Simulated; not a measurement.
Method: DFT PBE, scalar-relativistic, plane waves, PAW. All cells share a 420 eV cutoff and Γ-centred k meshes spaced at most about 0.3 Å⁻¹ (about 0.25 or finer for metals, 2π included). No spin polarisation.

Temperature and zero-point effects are left out.

Two relaxed structures of Ti₃AlB₃:

1. Space group P3m1 (No. 156), trigonal, a = 3.087 Å, c = 10.286 Å. Ti on its first site has 3 B at 2.22 Å and 6 B at 2.41–2.42 Å; Ti on its second site is surrounded by 3 B at 2.14 Å and 3 Al at 2.95 Å; around Ti on its third site lie 6 B at 2.36 Å and 3 Al at 2.87 Å; Al is surrounded by 6 Ti at 2.87–2.95 Å and 6 Al at 3.09 Å; around B on its first site lie 6 Ti at 2.14–2.22 Å; 2 more sites not described.

2. Space group P4/mmm (No. 123), tetragonal, a = 3.184 Å, c = 8.666 Å. Around Ti on a site of symmetry 4mm lie 5 B at 2.25 Å and 4 Al at 3.07 Å; Ti on a site of symmetry 4/mmm has 6 B at 2.25–2.26 Å; around Al lie 2 B at 2.07 Å and 8 Ti at 3.07 Å; B on a site of symmetry 4mm has 1 Al at 2.07 Å and 5 Ti at 2.25–2.26 Å; B on a site of symmetry 4/mmm has 6 Ti at 2.25 Å.

Question: Which is lower in energy, and by how much?

Answer: Cell 1 is lower, by 264 meV/atom. Cell 1 has space group P3m1 (No. 156), 12.1 Å³/atom and no gap on its mesh; cell 2 has space group P4/mmm (No. 123), 12.6 Å³/atom and no gap. Counting B atoms around Al and Ti (those within 1.25 times the shortest such distance or 1.15 times the sum of covalent radii; a plus sign parts nearer from farther groups; the shortest distance is added where it is long for a bond; a slash parts the counts of unlike sites), cell 1 has Ti 3/6/9, Al 2+3 from 3.5 Å and cell 2 has Ti 5/6, Al 2. Cell 1 holds B–B nets (shortest 1.78 Å); in cell 2 the shortest B–B distance is 3.18 Å. The denser one is the lower, and pressure would at first widen the difference. Both come from invented guesses. The lowest form computed isn't among them: it has space group P-3m1 (No. 164), 11.8 Å³/atom and lies 139 meV/atom below the best shown.

Cells relaxed within their symmetry can be saddle points. Some structure types and database cells were kept out of the candidates from the start, so a known form may be missing.
